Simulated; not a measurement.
Computed with DFT PBE, scalar-relativistic, plane waves, PAW. Cutoff 420 eV, Γ-centred meshes of about 0.25 Å⁻¹ or finer for metals and 0.3 Å⁻¹ for insulators (2π included), Gaussian smearing. No spin polarisation.

All energies are static (0 K, no zero-point motion).

Two relaxed structures of Ca2ZrN2:

A.

```
Ca Zr N
1.0
    -1.64565    2.55785    5.15379
     1.64565   -2.55785    5.15379
     1.64565    2.55785   -5.15379
Ca Zr N
2 1 2
Direct
  0.82206 0.32206 0.50000
  0.17794 0.67794 0.50000
  0.50000 0.00000 0.50000
  0.35475 0.35475 0.00000
  0.64525 0.64525 0.00000
```

B.

```
Ca Zr N
1.0
     3.34090    0.00000    0.00000
    -1.67045    2.89330    0.00000
     0.00000    0.00000   18.19861
Ca Zr N
4 2 4
Direct
  0.33333 0.66667 0.60137
  0.66667 0.33333 0.10137
  0.66667 0.33333 0.39863
  0.33333 0.66667 0.89863
  0.00000 0.00000 0.25000
  0.00000 0.00000 0.75000
  0.66667 0.33333 0.67610
  0.33333 0.66667 0.17610
  0.33333 0.66667 0.32390
  0.66667 0.33333 0.82390
```

Question: Which would you expect to be lower, and how large is the difference?

Answer: B is lower, by 22 meV/atom. A has space group Immm (No. 71), 17.4 Å³/atom and no gap on its mesh; B has space group P6_3/mmc (No. 194), 17.6 Å³/atom and no gap. Counting N atoms around Ca and Zr (those within 1.25 times the shortest such distance or 1.15 times the sum of covalent radii), A has Ca 4, Zr 4 and B has Ca 3, Zr 6. Both come from trial cells of a structure search, whose lowest cell (P-3m1, 17.4 Å³/atom) lies 103 meV/atom below the lower of the two.

For metals, differences of a few meV/atom aren't resolved. A magnetic state wasn't ruled out in cells without spin, among them P6_3/mmc. Trial moments fell under 0.15 μB along the way in Immm; another start might hold them. Cells relaxed within their symmetry can be saddle points. Some structure types and database cells were kept out of the candidates from the start, so a known form may be missing.

Wall time of the runs with 5 to 10 atoms in the input, where recorded: PBE single point (2 runs), 20 to 38 s each; PBE cell relaxation (3 runs), 79 s to 4.9 min each. They ran on one thread of Intel Xeon at 2.5 GHz (Skylake/Cascade Lake). Launch command: `dft run input.yaml --threads 1 --pin off --max-ram 2560MiB --backend cpu --events-out ev --progress --plain --runs-dir out`. The times give a sense of scale, and aren't a controlled comparison. The hosts were shared, so the times are rough. The program was a development build.
